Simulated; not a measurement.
**LiScS2: the cell at several levels of theory**

The task here is to estimate one member of a computed series from the others.

Program: an electronic-structure code. PAW datasets, plane waves, zero pressure. No spin polarisation and no zero-point or thermal motion; the cell was built from a prototype and may be hypothetical.

## The cell

Space group R-3m (No. 166), trigonal; conventional cell a = 3.652 Å, c = 17.889 Å, 17.21 Å³ an atom. Li has 6 S at 2.58 Å; Sc has 6 S at 2.58 Å; S has 3 Li at 2.58 Å and 3 Sc at 2.58 Å.

Coordinates:

```
Li Sc S
1.0
     1.82576    1.05410    5.96291
    -1.82576    1.05410    5.96291
     0.00000   -2.10821    5.96291
Li Sc S
1 1 2
Direct
  0.00000 0.00000 0.00000
  0.50000 0.50000 0.50000
  0.25000 0.25000 0.25000
  0.75000 0.75000 0.75000
```

Set-up of the first run:

Input file input.yaml:

```yaml
crystal:
  lattice:
    - [1.8257617298, 1.0541040262, 5.96291284]
    - [-1.8257617298, 1.0541040262, 5.96291284]
    - [0.0, -2.1082080524, 5.96291284]
  atoms:
    - { symbol: Li, position: [1.0, 0.0, 0.0] }
    - { symbol: Sc, position: [0.5, 0.5, 0.5] }
    - { symbol: S, position: [0.25, 0.25, 0.25] }
    - { symbol: S, position: [0.75, 0.75, 0.75] }
kpoints:
  mp_grid: { grid: [8, 8, 8] }
hamiltonian:
  xc: pbe
scf:
  occupations: { method: fermi_dirac, width: 0.02 }
relax:
  f_tol: 0.005
  cell: {}
```

Steps of the session up to this table: PBE: cell and atoms; Relaxation with r2SCAN; Relaxing with PBEsol; Relaxing with LDA; Relaxation with HSE06.

One of the session's tables, all rows but one given; the rest of the session is left out.

It belongs to the step «The cells side by side». 

| level | a (Å) | c (Å) | volume (Å³/atom) |
| --- | --- | --- | --- |
| PBE | 3.694 | 18.262 | 17.988 |
| r2SCAN | 3.690 | 18.230 | 17.917 |
| PBEsol | ? | ? | ? |
| LDA | 3.610 | 17.717 | 16.659 |
| HSE06 | 3.683 | 18.182 | 17.798 |

Estimate the missing values for PBEsol.

**Answer.** a (Å): 3.648; c (Å): 17.987; volume (Å³/atom): 17.275. In the column «a (Å)» it lies between LDA (3.610) and HSE06 (3.683).

What this shows: From the start to the first minimum the volume moved by +4.5 %. LDA gives the smallest cell and PBE the largest; they differ by 8.0 % in volume, a mean of 2.6 % in length. The meshes differ: PBE 8×8×8, r2SCAN 8×8×8, PBEsol 8×8×8, LDA 8×8×8, HSE06 6×6×6.

Wall-clock times with 4 atoms in the input: PBEsol relaxation, 10 s; LDA relaxation, 12 s; PBE relaxation, 12 s; r2SCAN relaxation, 20 s; HSE06 relaxation, 6.6 min. They ran on 2 threads (processor not recorded). The times give a sense of scale, and aren't a controlled comparison. The program was a development build.
